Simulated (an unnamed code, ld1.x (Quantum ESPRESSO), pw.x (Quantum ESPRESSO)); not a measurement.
From atom to crystal: TM potential for Pt

```json
{
  "Element": "platinum",
  "Generator": "ld1.x (Quantum ESPRESSO) 7.5",
  "Type": "norm-conserving Troullier–Martins (Kleinman–Bylander form)",
  "Functional": "PBE",
  "Relativity": "scalar-relativistic",
  "Frozen core": "[Xe] 4f14",
  "Valence charge": "10",
  "Reference configuration": "5d9 6s1 6p0",
  "Partial waves": "6p (bound, empty): rc 4.05 bohr; 5d (bound): rc 1.95 bohr; 6s (bound): rc 1.75 bohr",
  "Local potential": "the s channel",
  "Core correction": "none"
}
```

Atomic tests: cutoffs needed: 40 Ry and 70 Ry (the cutoffs (Ry, on a coarse ladder) from which the occupation-weighted sum of valence levels, in a spherical-Bessel basis at the reference potential, stays within 10 and 1 mRy of its value at 400 Ry); ghost test: no extra level below or beside the all-electron valence levels (p, d, s, f tested) (spherical-Bessel basis up to 400 Ry, 20 bohr box); largest excitation error: -529 meV (all-electron minus pseudo) for 5d6 6s0 6p0, out of 7 test configurations.

Crystal test: diamond Pt in pw.x 7.5, no spin, 8³ k-points, Fermi–Dirac smearing 0.01 Ry, cutoffs 85/340 Ry. The reference is all-electron LAPW (unnamed code) with the same functional, mesh and smearing; V0 and B0 come from Birch–Murnaghan fits to the pressures at five volumes. Errors are pseudo minus all-electron; Δ is the rms difference of the E(V) curves that follow from these fits, minima aligned, over ±6 % about the mean V0. Mesh and smearing are coarse, so the numbers serve the comparison and aren't converged zero-temperature values; the lattice is a test structure that the element need not adopt.

| V (Å³/atom) | P all-electron (GPa) | P pseudo (GPa) |
| --- | --- | --- |
| 22.974 | 6.61 | 13.83 |
| 23.578 | 3.04 | 9.48 |
| 24.183 | -0.00 | 5.76 |
| 24.788 | -2.58 | 2.58 |
| 25.392 | -4.77 | -0.15 |

All-electron: a0 = 5.784 Å (V0 = 24.18 Å³/atom), B0 = 111.9 GPa.

Pseudopotential: mean pressure error (GPa): +5.84; a0 (Å): 5.876; a0 error (%): +1.59; B0 error (%): -4.6; Δ (meV/atom): 28.2. The largest radius (4.05 bohr) exceeds half the bond length (2.37 bohr), so the spheres overlap, which is one possible source of error among others. This is a poor potential for the solid. The logarithmic derivative shows an extra or strongly shifted pseudo pole above the reference energy (s near 1.58 Ry).

At the middle volume, how do free energy and pressure move when the wave cutoff is lowered (ecutrho kept at four times it)?

```json
{"cutoff (Ry)": "38", "shift of F (meV/atom)": "+230.6", "shift of P (GPa)": "-11.01"}
{"cutoff (Ry)": "51", "shift of F (meV/atom)": "+22.2", "shift of P (GPa)": "+0.04"}
{"cutoff (Ry)": "68", "shift of F (meV/atom)": "+9.2", "shift of P (GPa)": "-0.29"}
```

The run at the middle volume (29 k-points, 10 iterations) took about 42 s on one core of a shared host (Neoverse-V1, 32 threads, 247 GiB, load 20).
